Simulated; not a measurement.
# VO, rocksalt type: one geometry, two states

An SCF can end in more than one state. Here VO, rocksalt type, a borrowed structure type, volume estimated, is run from each state found earlier: which lies lowest, and what else changes?

Program: an electronic-structure code. Level of theory: DFT, PBE, plane waves, PAW. These are calculated values, not measurements.

## 1. The cell

The structure is cubic, space group Fm-3m (No. 225). The conventional cell has a = 4.227 Å, b = 4.227 Å, c = 4.227 Å, α = 90.00°, β = 90.00°, γ = 90.00°. Around V (site symmetry m-3m) lie 6 O at 2.11 Å. O (site symmetry m-3m) has 6 V at 2.11 Å as nearest neighbours.

Structure file:

```xyz
4
Lattice="2.1136 2.1136 0.0000 -2.1136 2.1136 0.0000 0.0000 0.0000 4.2273" Properties=species:S:1:pos:R:3 pbc="T T T"
V     0.0000    0.0000    0.0000
V     0.0000    2.1136    2.1136
O     0.0000    0.0000    2.1136
O     0.0000    2.1136    0.0000
```

The states: A, V1 down, V2 up (collinear spin); B, no atom with a moment over 0.3 μB (no spin polarisation). Each run reads its own saved solution as saved_state.

## 2. Run from state A

The input, input.yaml:

```yaml
crystal:
  lattice:
    - [2.11363463, 2.11363463, 0.0]
    - [-2.11363463, 2.11363463, 0.0]
    - [0.0, 0.0, 4.22726926]
  atoms:
    - { symbol: V, position: [0.0, 0.0, 0.0], spin: 2.0 }
    - { symbol: V, position: [0.5, 0.5, 0.5], spin: 2.0 }
    - { symbol: O, position: [0.0, 0.0, 0.5] }
    - { symbol: O, position: [0.5, 0.5, 0.0] }
  symmetry: { detect: false, time_reversal: true }
kpoints:
  mp_grid: { grid: [8, 8, 5], shift: [0, 0, 0] }
  band_path:
    path:
      - [0.0, 0.0, 0.0]
      - [0.5, 0.5, 0.0]
      - [0.625, 0.375, 0.25]
      - [0.75, 0.0, 0.0]
      - [0.0, 0.0, 0.0]
      - [0.5, 0.0, 0.5]
      - [0.75, 0.25, 0.0]
      - [0.5, 0.5, 0.0]
    npoints: 8
magnetization:
  spin_polarized: true
scf:
  occupations: { method: fermi_dirac }
  lower_state_search: "off"
  max_iter: 200
hamiltonian:
  pseudopotentials: { kind: paw }
  xc: pbe
basis:
  ecutwfc: 420
  fft_grid_basis: typed
output:
  forces: true
  stress: true
  eigenvalues: true
  bader: true
  populations: true
  elf: true
  write_potential: true
  volumetric_format: npy
  dos:
    e_range: [-12, 8]
    de: 0.05
    projected: { site_lists: { O: [O], V: [V] } }
checkpoint:
  read: saved_state
```

## 4. State B: the run

The input, input.yaml:

```yaml
crystal:
  lattice:
    - [2.11363463, 2.11363463, 0.0]
    - [-2.11363463, 2.11363463, 0.0]
    - [0.0, 0.0, 4.22726926]
  atoms:
    - { symbol: V, position: [0.0, 0.0, 0.0] }
    - { symbol: V, position: [0.5, 0.5, 0.5] }
    - { symbol: O, position: [0.0, 0.0, 0.5] }
    - { symbol: O, position: [0.5, 0.5, 0.0] }
kpoints:
  mp_grid: { grid: [8, 8, 5], shift: [0, 0, 0] }
magnetization:
  spin_polarized: false
scf:
  occupations: { method: fermi_dirac }
  lower_state_search: "off"
  max_iter: 200
hamiltonian:
  pseudopotentials: { kind: paw }
  xc: pbe
basis:
  ecutwfc: 420
  fft_grid_basis: typed
output:
  forces: true
  stress: true
  eigenvalues: true
  bader: true
  populations: true
  elf: true
  write_potential: true
  volumetric_format: npy
  dos:
    e_range: [-12, 8]
    de: 0.05
    projected: { site_lists: { O: [O], V: [V] } }
checkpoint:
  read: saved_state
```

(Steps that only read results are left out.)

Before running it: what results should come out? Wanted: for each run, free energy; largest site moment; size of the net moment; gap; pressure; largest force.

**Answer**, as computed:

```
state  free energy (meV/atom)  largest site moment (μB)  size of the net moment (μB/cell)  gap (eV)  pressure (GPa)  largest force (eV/Å)  SCF cycles
    A                     0.0                      1.68                              0.00     metal             5.9                  0.00          14
    B                   165.2                         –                                 –     metal            -6.4                  0.00           6
```

What this shows: State A lies lowest, 165.2 meV per atom under state B. At the same volume their pressures differ by 12.2 GPa, the state with the larger moments having the higher pressure, so it wants the larger volume. Not all runs allow spin: where it is off, the gap in energy is mostly the cost of forbidding moments, not two ends of one search.

Caveats: a 3d oxide or halide that comes out metallic without a U or exact exchange, which may be an insulator in nature.

Cost: of two timed runs behind this (inputs of 4 atoms), the shorter took 22 s of wall time and the longer 70 s, on one thread (processor not recorded). The program was a development build.
